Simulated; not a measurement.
Theory: DFT PBE, scalar-relativistic, plane waves, PAW. All cells share a 420 eV cutoff and Γ-centred k meshes spaced at most about 0.3 Å⁻¹ (about 0.25 or finer for metals, 2π included). Spin is collinear in cells that carry moments; the others ran without spin or lost their moments.

Each guess is relaxed in cell and atoms at zero pressure, on a coarse mesh first where it starts far from rest and then on a converged one. The steps can't lower the symmetry of the start, but it can rise. Energies are static (0 K, no zero-point motion).

Two unrelaxed guesses for YTiTe3:

A.

```cif
data_structure
_symmetry_space_group_name_H-M 'Pm-3m'
_symmetry_Int_Tables_number 221
_cell_length_a 5.3459
_cell_length_b 5.3459
_cell_length_c 5.3459
_cell_angle_alpha 90.000
_cell_angle_beta 90.000
_cell_angle_gamma 90.000
_cell_volume 152.78
loop_
_atom_site_label
_atom_site_type_symbol
_atom_site_symmetry_multiplicity
_atom_site_Wyckoff_symbol
_atom_site_fract_x
_atom_site_fract_y
_atom_site_fract_z
_atom_site_occupancy
Y1 Y 1 b 0.50000 0.50000 0.50000 1
Ti1 Ti 1 a 0.00000 0.00000 0.00000 1
Te1 Te 3 d 0.50000 0.00000 0.00000 1
```

B.

```cif
data_structure
_symmetry_space_group_name_H-M 'P6/mmm'
_symmetry_Int_Tables_number 191
_cell_length_a 6.1012
_cell_length_b 6.1012
_cell_length_c 5.3443
_cell_angle_alpha 90.000
_cell_angle_beta 90.000
_cell_angle_gamma 120.000
_cell_volume 172.28
loop_
_atom_site_label
_atom_site_type_symbol
_atom_site_symmetry_multiplicity
_atom_site_Wyckoff_symbol
_atom_site_fract_x
_atom_site_fract_y
_atom_site_fract_z
_atom_site_occupancy
Y1 Y 1 b 0.00000 0.00000 0.50000 1
Ti1 Ti 1 a 0.00000 0.00000 0.00000 1
Te1 Te 3 f 0.50000 0.00000 0.00000 1
```

Problem. Do they relax into the same structure? If not, which is lower?

Solution. No. A ends lower, by 0.76 eV/atom. A: Pm-3m at 30.6 Å³/atom → Pm-3m (cubic perovskite type) at 30.4 Å³/atom; B: P6/mmm at 34.5 Å³/atom → P6/mmm at 35.9 Å³/atom. Counting Te atoms around Ti and Y (those within 1.25 times the shortest such distance or 1.15 times the sum of covalent radii; the shortest distance is added where it is long for a bond), the end of A has Y 12, Ti 6 and the end of B has Y 12 from 4.1 Å, Ti 6. End of A. Conventional cell: a = 5.339 Å. Y is surrounded by 12 Te at 3.78 Å; Ti has 6 Te at 2.67 Å; Te is surrounded by 2 Ti at 2.67 Å, 4 Y at 3.78 Å and 8 Te at 3.78 Å. End of B. Conventional cell: a = 6.234 Å, c = 5.337 Å. Y is surrounded by 2 Ti at 2.67 Å; around Ti lie 2 Y at 2.67 Å and 6 Te at 3.12 Å; Te has 4 Te at 3.12 Å and 2 Ti at 3.12 Å.

Ends held by symmetry can be saddle points. These runs have no spin–orbit coupling, which can matter for Te. Another magnetic order may lie lower.
